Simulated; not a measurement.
input.yaml

```yaml
crystal:
  lattice:
    - [5.3391388395, 0.0, 0.0]
    - [0.0, 5.3391388395, 0.0]
    - [0.0, 0.0, 5.3391388395]
  atoms:
    - { symbol: Ta, position: [1.0, 0.0, 0.0] }
    - { symbol: Ta, position: [0.5, 0.5, 0.5] }
    - { symbol: Ta, position: [0.25, 0.0, 0.5] }
    - { symbol: Ta, position: [0.75, 1.0, 0.5] }
    - { symbol: Ta, position: [0.5, 0.25, 1.0] }
    - { symbol: Ta, position: [0.5, 0.75, 1.0] }
    - { symbol: Ta, position: [0.0, 0.5, 0.25] }
    - { symbol: Ta, position: [0.0, 0.5, 0.75] }
hamiltonian:
  xc: rpbe
  pseudopotentials:
    kind: paw
    paw:
      Ta: "pseudopotentials/Ta.paw"
basis:
  ecutwfc: 420
  fft_grid_basis: typed
kpoints:
  mp_grid: { grid: [6, 6, 6], shift: [0, 0, 0] }
magnetization:
  spin_polarized: false
scf:
  occupations: { method: fermi_dirac, width: 0.1 }
```

Terminal output

```
Engine: dft, aarch64-unknown-linux-gnu
Pseudopotentials: kind: paw
Pseudopotential: Ta, paw, valence charge 13, recommended cutoff 420 eV (normal) 
Functional definition: RPBE
  parameter kappa = 0.804
  parameter beta = 0.06672455060314922
  exchange = rpbe_x(kappa = kappa, mu = beta*pi^2/3)
  correlation = pbe_c(beta = beta)
Crystal: 8 atoms, lattice volume = 152.200 Å³
Basis set: ecut = 420 eV, 2945 PW (Γ)
Bands: 63, of which v1, the nominal top of the filled ones, is band 52 counted from 1 (51 counted from 0)
Symmetry: 48 space group operations
Space group: Pm-3n (ITA 223), of the structure as read, at distance tolerance 5.3e-5 Å
k-points: 20 of 216
Non-local potential: Ta, projectors of the file, l = 0: 3, l = 1: 2, l = 2: 2, l = 3: 1
PAW form: soft (Blöchl's): semilocal exchange-correlation on the pseudo side does not see the compensation charge
PAW frozen core: Ta, regenerated for the run's functional, and the local potential with it (the file was generated under x = pbe(κ = 0.804, μ = 0.2195149727645171), c = pbe(β = 0.06672455060314922))
PAW one-centre angular grid: Ta, 590 points (default); XC on 64 Gauss nodes
Initial density: superposition of atomic densities (neutral atoms: chi_scale 0, normalization atom), corrected by the library's trained network
Initial wavefunctions: pseudopotential atomic-orbital guess
Functional: x = rpbe, c = pbe(β = 0.06672455060314922)
SCF iter   1: F=—  HF=-79558.411083 eV  |F-HF|=—  |Δ(HF+E_count)|=         —  Δρ=5.34e-3  dr2=5.23e-2  ethr=1.77e-3  ⟨swp⟩=5.8  Hψ=4876  notcnv=0
SCF iter   2: F=—  HF=-79558.407244 eV  |F-HF|=—  |Δ(HF+E_count)|=   3.84e-3  Δρ=3.01e-3  dr2=9.86e-3  ethr=5.02e-5  ⟨swp⟩=2.0  Hψ=1674  notcnv=0
SCF iter   3: F=—  HF=-79558.407901 eV  |F-HF|=—  |Δ(HF+E_count)|=   6.57e-4  Δρ=1.07e-3  dr2=1.45e-3  ethr=9.48e-6  ⟨swp⟩=2.2  Hψ=1548  notcnv=0
SCF iter   4: F=—  HF=-79558.407893 eV  |F-HF|=—  |Δ(HF+E_count)|=   8.31e-6  Δρ=1.36e-4  dr2=2.34e-5  ethr=1.39e-6  ⟨swp⟩=2.1  Hψ=1617  notcnv=0
SCF iter   5: F=—  HF=-79558.407883 eV  |F-HF|=—  |Δ(HF+E_count)|=   1.02e-5  Δρ=2.21e-5  dr2=4.20e-7  ethr=2.25e-8  ⟨swp⟩=2.1  Hψ=1758  notcnv=0
SCF iter   6: F=-79558.407883 eV  HF=-79558.407883 eV  |F-HF|=3.25e-9  |Δ(HF+E_count)|=   1.08e-7  Δρ=3.56e-6  dr2=1.70e-8  ethr=9.62e-11  ⟨swp⟩=3.0  Hψ=2773  notcnv=0
SCF 1 converged in 6 iterations: F = -79558.407883 eV  dr2 = 1.70e-8
SCF converged after 6 iterations
Free energy (F): -79558.407883 eV
Harris-Foulkes:  -79558.407883 eV  (|F-HF|=3.25e-9)
Internal energy: -79558.149120 eV  (E = F + TS)
E sigma→0 (E₀):  -79558.278501 eV
Entropy (-TS):   -0.258763 eV (-32.345 meV/atom)
Fermi energy:    17.685036 eV
--- Per-component energies (eV) ---
  E_band       = -947.498854
  E_kinetic    = 2915.748742
  E_local      = -4664.924381  (includes V_loc(G=0)·N_el)
  E_nonlocal   = 106.459653
  E_hartree    = 1607.690892
  E_xc         = -1746.500634
  E_vxc        = -1626.256940  (∫ρ·V_xc dr)
  E_paw        = -67268.646072  (= ΣΔE_a)
  E_vpaw       = -893.911142  (= ΣTr[D̂ρ^β])
  E_aug_tail   = 0.001221  (compensation charges beyond the density's cutoff)
  E_ewald      = -10507.755929
  E_core_change = -0.222612  (= ΣΔE_core)
  E_smearing   = -0.258763  (= −TS)
  E_closure    = 0.000000  (closes the sum)
  Σ components = -79558.407883   (vs F -79558.407883, Δ=0.00e0)
```

Command:

```sh
dft run input.yaml --threads 4 --pin off --max-ram 8192MiB --backend cpu --events-out ev --progress --plain --runs-dir out
```

On 4 threads of Arm Neoverse V1 (shared host) this took about 2.1 s of wall time and 7.7 s of CPU time, with 0.55 GiB at the peak.
